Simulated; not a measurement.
All numbers below come from an electronic-structure code, DFT PBE, scalar-relativistic, plane waves, PAW. Several structures of Zn2CdN2 from a search were relaxed, and the powder pattern of one of them was computed from 10° to 70° in 2θ (λ = 1.5406 Å).

Cu Kα1 powder pattern (kinematic, no thermal factors).
```json
{"2θ (°)": "11.78", "relative intensity": "13"}
{"2θ (°)": "17.71", "relative intensity": "54"}
{"2θ (°)": "23.68", "relative intensity": "7"}
{"2θ (°)": "29.73", "relative intensity": "10"}
{"2θ (°)": "35.09", "relative intensity": "40"}
{"2θ (°)": "35.61", "relative intensity": "29"}
{"2θ (°)": "35.86", "relative intensity": "29"}
{"2θ (°)": "37.14", "relative intensity": "59"}
{"2θ (°)": "39.57", "relative intensity": "100"}
{"2θ (°)": "42.09", "relative intensity": "15"}
{"2θ (°)": "42.77", "relative intensity": "65"}
{"2θ (°)": "46.63", "relative intensity": "5"}
{"2θ (°)": "51.04", "relative intensity": "23"}
{"2θ (°)": "55.00", "relative intensity": "1"}
{"2θ (°)": "55.92", "relative intensity": "17"}
{"2θ (°)": "61.23", "relative intensity": "5"}
{"2θ (°)": "61.73", "relative intensity": "2"}
{"2θ (°)": "62.95", "relative intensity": "21"}
{"2θ (°)": "63.29", "relative intensity": "13"}
{"2θ (°)": "65.96", "relative intensity": "8"}
{"2θ (°)": "66.93", "relative intensity": "17"}
{"2θ (°)": "68.25", "relative intensity": "2"}
```

Task: Which structure gives it?
A.

```
Zn Cd N
1.0
     0.00000    3.83031    4.63614
     3.70782    0.00000    4.63614
     3.70782    3.83031    0.00000
Zn Cd N
4 2 4
Direct
  0.35035 0.35035 0.64965
  0.64965 0.64965 0.35035
  0.89965 0.89965 0.60035
  0.60035 0.60035 0.89965
  0.00000 0.00000 0.00000
  0.25000 0.25000 0.25000
  0.71133 0.28867 0.71133
  0.28867 0.71133 0.28867
  0.53867 0.96133 0.53867
  0.96133 0.53867 0.96133
```

B.

```
Zn Cd N
1.0
     2.95057    0.00000    0.00000
    -1.47529    2.55527    0.00000
     0.00000    0.00000   15.01408
Zn Cd N
2 1 2
Direct
  0.00000 0.00000 0.50455
  0.66667 0.33333 0.36172
  0.00000 0.00000 0.19382
  0.66667 0.33333 0.88259
  0.66667 0.33333 0.80929
```

C.

```
Zn Cd N
1.0
    -2.57783    2.57783    6.02207
     2.57783   -2.57783    6.02207
     2.57783    2.57783   -6.02207
Zn Cd N
4 2 4
Direct
  0.10797 0.10797 0.00000
  0.89203 0.89203 0.00000
  0.64203 0.14203 0.50000
  0.85797 0.35797 0.50000
  0.50000 0.50000 0.00000
  0.25000 0.75000 0.50000
  0.37500 0.86651 0.99151
  0.87500 0.38349 0.00849
  0.13349 0.12500 0.50849
  0.61651 0.62500 0.49151
```

Result: B. Its strongest line, at 2θ = 39.57°, has d = λ/(2 sin θ) = 2.276 Å and is the (1 0 3) reflection of the conventional P3m1 cell with a = 2.951 Å, c = 15.014 Å. The others have their strongest lines at 28.6° (I-42d); 33.5° (Fddd). In energy it is the lowest of those shown.

These are computed cells and needn't be stable.

Run times: 3 of the runs behind this (PBE cell relaxation; inputs of 5 to 10 atoms) took 3 to 8.2 min of wall time each, on one thread of Intel Xeon Platinum 8375C (Ice Lake). Launch command: `dft run input.yaml --threads 1 --pin off --max-ram 2560MiB --backend cpu --events-out ev --progress --plain --runs-dir out`. The hosts were shared, so the times are rough. The program was a development build.
